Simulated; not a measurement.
The cell below belongs to a search over invented structures; it isn't taken from experiment.

Input and command of a plane-wave DFT calculation:

```yaml
crystal:
  lattice:
    - [2.4184876, 0.0, 0.0]
    - [0.0, 2.4974946, 0.0]
    - [0.0, 0.0, 8.97378568]
  atoms:
    - { symbol: Pr, position: [0.0, 0.0, 0.0] }
    - { symbol: H, position: [0.0, 0.5, 0.25604299] }
    - { symbol: H, position: [0.0, 0.0, 0.5] }
    - { symbol: H, position: [0.0, 0.5, 0.74395701] }
basis:
  ecutwfc: 660
kpoints:
  mp_grid: { grid: [8, 6, 2] }
hamiltonian:
  xc: pbe
  pseudopotentials:
    kind: paw
    paw: { Pr: "pseudopotentials/pbe/nc/lanthanide_3plus/Pr.nc.paw" }
scf:
  occupations: { method: gaussian, width: 0.1 }
  lower_state_search: "off"
output:
  forces: true
  stress: true
  eigenvalues: true
relax:
  adjacent_minimum: "off"
  f_tol: 0.04
  max_steps: 70
  cell: { stress_tol: 0.4 }
```

```bash
dft run input.yaml --threads 1 --pin off --max-ram 2560MiB --backend cpu --events-out ev --progress --plain --runs-dir out
```

Processor: Intel(R) Xeon(R) Processor @ 2.70GHz, 1 thread, on a host shared with other jobs.

Estimate time, memory and problem size.

About 95 s, peak memory 0.39 GiB. It solves 11 bands at 40 k points (after reduction by symmetry) with about 2959 plane waves (on the last cell), in 192 SCF iterations over 27 ionic steps.

With its 4f electrons in the core of a norm-conserving potential, the lanthanide is trivalent by construction, without f bands, f moments or other valences.
